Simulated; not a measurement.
Input

```yaml
crystal:
  lattice:
    - [-4.4978466085, 4.5071791054, 1.8577252288]
    - [4.5071791054, -4.4978466085, 1.8577252288]
    - [2.3624364261, 2.3624364261, -1.8406327438]
  atoms:
    - { symbol: Na, position: [0.0002289164, 0.9997710836, 0.0] }
    - { symbol: Na, position: [0.7497710836, 0.2502289164, 0.5] }
hamiltonian:
  xc: rpbe
  pseudopotentials:
    kind: paw
    paw:
      Na: "pseudopotentials/Na.paw"
basis:
  ecutwfc: 420
  fft_grid_basis: typed
kpoints:
  mp_grid: { grid: [16, 16, 15], shift: [0, 0, 0] }
magnetization:
  spin_polarized: false
scf:
  occupations: { method: fermi_dirac, width: 0.1 }
```

Output

```
Engine: dft, aarch64-unknown-linux-gnu
Pseudopotentials: kind: paw
Pseudopotential: Na, paw, valence charge 9, recommended cutoff 420 eV (normal) 
Functional definition: RPBE
  parameter kappa = 0.804
  parameter beta = 0.06672455060314922
  exchange = rpbe_x(kappa = kappa, mu = beta*pi^2/3)
  correlation = pbe_c(beta = beta)
Crystal: 2 atoms, lattice volume = 79.196 Å³
Basis set: ecut = 420 eV, 1545 PW (Γ)
Bands: 13, of which v1, the nominal top of the filled ones, is band 9 counted from 1 (8 counted from 0)
Symmetry: 4 space group operations
Space group: C2/c (ITA 15), of the structure as read, at distance tolerance 4.3e-5 Å
k-points: 1025 of 3840
Non-local potential: Na, projectors of the file, l = 0: 3, l = 1: 2, l = 2: 1
PAW form: soft (Blöchl's): semilocal exchange-correlation on the pseudo side does not see the compensation charge
PAW frozen core: Na, regenerated for the run's functional, and the local potential with it (the file was generated under x = pbe(κ = 0.804, μ = 0.2195149727645171), c = pbe(β = 0.06672455060314922))
PAW one-centre angular grid: Na, 110 points (default); XC on 64 Gauss nodes
Initial density: superposition of atomic densities (neutral atoms: chi_scale 0, normalization atom), corrected by the library's trained network
Initial wavefunctions: pseudopotential atomic-orbital guess
Functional: x = rpbe, c = pbe(β = 0.06672455060314922)
SCF iter   1: F=—  HF=-2978.211204 eV  |F-HF|=—  |Δ(HF+E_count)|=         —  Δρ=2.16e-3  dr2=1.74e-3  ethr=1.77e-3  ⟨swp⟩=4.1  Hψ=66688  notcnv=0
SCF iter   2: F=—  HF=-2978.210072 eV  |F-HF|=—  |Δ(HF+E_count)|=   1.13e-3  Δρ=5.43e-4  dr2=2.16e-4  ethr=9.67e-6  ⟨swp⟩=2.0  Hψ=30338  notcnv=0
SCF iter   3: F=—  HF=-2978.210202 eV  |F-HF|=—  |Δ(HF+E_count)|=   1.30e-4  Δρ=2.92e-4  dr2=8.11e-5  ethr=1.20e-6  ⟨swp⟩=1.0  Hψ=13325  notcnv=0
SCF iter   4: F=—  HF=-2978.210250 eV  |F-HF|=—  |Δ(HF+E_count)|=   4.81e-5  Δρ=6.32e-5  dr2=5.74e-6  ethr=4.50e-7  ⟨swp⟩=1.8  Hψ=14410  notcnv=0
SCF iter   5: F=—  HF=-2978.210250 eV  |F-HF|=—  |Δ(HF+E_count)|=   2.93e-7  Δρ=1.34e-5  dr2=1.18e-7  ethr=3.19e-8  ⟨swp⟩=2.8  Hψ=21702  notcnv=0
SCF iter   6: F=-2978.210250 eV  HF=-2978.210250 eV  |F-HF|=8.78e-9  |Δ(HF+E_count)|=   1.16e-7  Δρ=3.22e-6  dr2=1.10e-8  ethr=5.56e-10  ⟨swp⟩=2.0  Hψ=26723  notcnv=0
SCF 1 converged in 6 iterations: F = -2978.210250 eV  dr2 = 1.10e-8
SCF converged after 6 iterations
Free energy (F): -2978.210250 eV
Harris-Foulkes:  -2978.210250 eV  (|F-HF|=8.78e-9)
Internal energy: -2978.177575 eV  (E = F + TS)
E sigma→0 (E₀):  -2978.193912 eV
Entropy (-TS):   -0.032675 eV (-16.337 meV/atom)
Fermi energy:    1.574671 eV
--- Per-component energies (eV) ---
  E_band       = -486.398719
  E_kinetic    = 240.227190
  E_local      = -2926.147608  (includes V_loc(G=0)·N_el)
  E_nonlocal   = 229.436556
  E_hartree    = 1073.684183
  E_xc         = -77.344789
  E_vxc        = -98.676233  (∫ρ·V_xc dr)
  E_paw        = -530.796235  (= ΣΔE_a)
  E_vpaw       = -78.604764  (= ΣTr[D̂ρ^β])
  E_aug_tail   = -0.000071  (compensation charges beyond the density's cutoff)
  E_ewald      = -987.186763
  E_core_change = -0.050037  (= ΣΔE_core)
  E_smearing   = -0.032675  (= −TS)
  E_closure    = -0.000000  (closes the sum)
  Σ components = -2978.210250   (vs F -2978.210250, Δ=0.00e0)
```

Cost: the run behind this (2 atoms in its input) took 17 s of wall time on 2 threads (processor not recorded). The program was a development build.
